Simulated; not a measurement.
# CuI: a single-point run

Aim: a sound single-point run of CuI. The structure is shown as the input types it. The cell is built on a prototype (rocksalt) and needn't be the phase found in nature.

Program: an electronic-structure code. Level of theory: density functional or hybrid calculation with the settings of its input, plane waves (as first typed). These are calculated values, not measurements.

5 further runs of the same task are left out: 2 for a known fault of the program, 3 that didn't finish.

## Step 1: The starting structure

Symmetry: Fm-3m, No. 225, cubic system. Conventional cell: a = 5.712 Å, b = 5.712 Å, c = 5.712 Å, α = 90.00°, β = 90.00°, γ = 90.00°. Cu (site symmetry m-3m) has 6 I at 2.86 Å as nearest neighbours. I (site symmetry m-3m) has 6 Cu at 2.86 Å as nearest neighbours.

Structure file:

```
Cu I
1.0
     0.00000    2.85611    2.85611
     2.85611    0.00000    2.85611
     2.85611    2.85611    0.00000
Cu I
1 1
Direct
  0.00000 0.00000 0.00000
  0.50000 0.50000 0.50000
```

## Step 2: Running it

The input, input.yaml:

```yaml
crystal:
  lattice:
    - [0.0, 2.8561103336, 2.8561103336]
    - [2.8561103336, 0.0, 2.8561103336]
    - [2.8561103336, 2.8561103336, 0.0]
  atoms:
    - { symbol: Cu, position: [0.0, 0.0, 0.0] }
    - { symbol: I, position: [0.5, 0.5, 0.5] }
kpoints:
  mp_grid: { grid: [2, 4, 6] }
hamiltonian:
  xc: pbesol
scf:
  occupations: { method: fermi_dirac, width: 0.02 }
  n_extra_bands: 4
output:
  forces: true
  stress: true
  eigenvalues: true
```

Started as:

```console
> dft run input.yaml --threads 4 --pin off --max-ram 3686MiB --backend cpu --events-out ev --progress --plain --runs-dir out
```

**Question.** How will this run end, and is anything wrong with its input?

This run ends as converged, with warnings (symmetry narrowed by mesh). Its log warns: «crystal.symmetry: narrowed to the stabiliser of the k-point mesh — unitary ops 48 → 4; excluded 44 operations that carry a point of the 2×4×6 mesh (shift [0, 0 ...»

In the input, kpoints.mp_grid.grid is [2, 4, 6]. Unequal divisions along equivalent axes break the crystal's symmetry in the sampling.

Run again and compare: set kpoints.mp_grid.grid to [6, 6, 6].

Of two timed runs behind this (inputs of 2 atoms), the shorter took 2 s of wall time and the longer 2.4 s, on 4 threads (processor not recorded). Of these: PBEsol single point, 2 s. The program was a development build.
